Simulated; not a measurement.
# Two states of TiTe

```
CELL_PARAMETERS angstrom
6.00710 3.00355 3.00355
3.00355 6.00710 3.00355
3.00355 3.00355 6.00710
ATOMIC_POSITIONS crystal
Ti 0.00000 0.00000 0.00000
Ti 0.50000 0.50000 0.50000
Te 0.25000 0.25000 0.25000
Te 0.75000 0.75000 0.75000
```

Single point with PBE, with U_eff = 5.22 eV on Ti d (all-electron-ortho-atomic projectors). Cutoff 420 eV, PAW datasets, 6×6×6 Γ-centred k mesh, fermi-dirac filling (width 0.1 eV).

State A: Ti1 up, Ti2 down (collinear spin). State B: Ti1 up, Ti2 up (collinear spin).

Task: Compare the two self-consistent states.

Result: State A is lower by 8.8 meV an atom at zero smearing.

```
state  free energy (meV/atom)  largest moment in a small sphere (μB)  net moment (μB/cell)  gap on mesh (eV)  pressure (GPa)  largest force (eV/Å)
    A                     0.0                                   1.77                  0.00              2.07             3.2                  0.00
    B                     8.8                                   1.75                  4.00              1.69             3.4                  0.00
```

Origin: a known structure type with other elements, at an estimated volume, so it need not be a known compound. Caveats: no spin-orbit coupling, which can shift this gap by tenths of an eV.

Timing: two timed runs behind this (inputs of 4 atoms) took 84 s of wall time each, on one thread (processor not recorded). The program was a development build.
